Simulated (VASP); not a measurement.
The system is Cd2TeO.

```
Cd Te O
1.0
     3.96907    0.00000    0.00000
     0.00000    3.96907    0.00000
     0.00000    0.00000    5.60919
Cd Te O
2 1 1
Direct
  0.00000 0.00000 0.50000
  0.50000 0.50000 0.00000
  0.00000 0.00000 0.00000
  0.50000 0.50000 0.50000
```

The cell was built by a generator and needn't be a form met in nature.

```yaml
Program: VASP 6.6.1
Task: relaxation of cell and atoms
Functional: PBE
Potentials_or_basis: VASP PAW PBE potentials, release 64 (Cd, Te, O)
Cutoff: 520 eV
k_mesh: 4 × 4 × 3
Occupations: gaussian, width 0.15 eV
Spin: no spin polarisation
```

At the start: pressure 0.3 GPa; volume 22.09 Å³/atom.

Where does the relaxation end?

Over 3 steps the energy falls by 6.8 meV/atom and the volume is 22.33 Å³/atom (+1.1 %); space group P4/mmm (No. 123, to 0.05 Å).

The path:
| step | energy change (eV) | largest force (eV/Å) | pressure (GPa) | volume (Å³) |
| --- | --- | --- | --- | --- |
| 1 | 0.0000 | 0.0000 | 0.34 | 88.36 |
| 2 | -0.0231 | 0.0000 | 0.01 | 88.95 |
| 3 | -0.0274 | 0.0000 | -0.25 | 89.33 |

Final structure:
```
Cd Te O
1.0
     4.03779    0.00000    0.00000
     0.00000    4.03779    0.00000
     0.00000    0.00000    5.47906
Cd Te O
2 1 1
Cartesian
  0.0000 0.0000 2.7395
  2.0189 2.0189 0.0000
  0.0000 0.0000 0.0000
  2.0189 2.0189 2.7395
```

Caveat: the k mesh is coarse (spacing up to 0.40 Å⁻¹), so the values aren't converged.

The PBE cell relaxation behind this (4 atoms in its input) took 13 s on one MPI rank of AMD EPYC 9R45 (Zen 5). Launch command: `mpirun -np 1 vasp_std > vasp.out`. The host was shared with other jobs.
